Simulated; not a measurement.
## How an unstable LiBe structure lowers its energy

All numbers below come from DFT PBE, scalar-relativistic, plane waves, PAW. All cells share a 420 eV cutoff and Γ-centred k meshes spaced at most 0.3 Å⁻¹ (0.19 for metals, 2π included).

The start was the caesium chloride type (Pm-3m, No. 221), relaxed within its symmetry. A cell of 8 atoms (4 times the primitive one) was then disturbed at random, relaxed without symmetry and relaxed once more on a fine mesh. For metals, differences of a few meV/atom aren't resolved.

Before:

```
Li Be
1.0
     2.81646    0.00000    0.00000
     0.00000    2.81646    0.00000
     0.00000    0.00000    2.81646
Li Be
1 1
Direct
  0.00000 0.00000 0.00000
  0.50000 0.50000 0.50000
```

After:

```cif
data_structure
_symmetry_space_group_name_H-M 'Pmmn:1'
_symmetry_Int_Tables_number 59
_cell_length_a 2.6270
_cell_length_b 2.7155
_cell_length_c 6.7911
_cell_angle_alpha 90.000
_cell_angle_beta 90.000
_cell_angle_gamma 90.000
_cell_volume 48.44
loop_
_atom_site_label
_atom_site_type_symbol
_atom_site_symmetry_multiplicity
_atom_site_Wyckoff_symbol
_atom_site_fract_x
_atom_site_fract_y
_atom_site_fract_z
_atom_site_occupancy
Li1 Li 2 a 0.00000 0.00000 0.32642 1
Be1 Be 2 a 0.00000 0.00000 0.92922 1
```

**Question.** Is this a distortion of the same structure or a reconstruction, and what lowers the energy?

**Answer.** A reconstruction, from Pm-3m (No. 221) to Pmmn (No. 59). Each Li has on average 8 Li contacts in place of 6, longer on average (2.82 → 2.85 Å); each Be has on average 5 Li contacts in place of 8, longer on average (2.44 → 2.59 Å); Be–Be bonds form, at 2.12 Å.

**Question.** What does it gain?

**Answer.** 229 meV/atom, with the volume going from 11.17 to 12.11 Å³/atom. Against the elements the energy goes from 0.37 to 0.14 eV/atom, so the compound stays hypothetical.

Cost: 6 of the runs behind this needed 2.7 s to 4.2 min of wall time each (median 8.7 s), on one thread of Arm Neoverse V1 (where recorded). For example: PBE single point (8 atoms), 2.7 s; PBE cell relaxation (3 runs, 2 to 8 atoms), 13 s to 4.2 min each. Launch command of the longest: `dft run input.yaml --threads 1 --pin off --max-ram 2560MiB --backend cpu --events-out ev --progress --plain --runs-dir out`. Each time covers all that its run computed. Some hosts were shared, so the times are rough. The program was a development build.
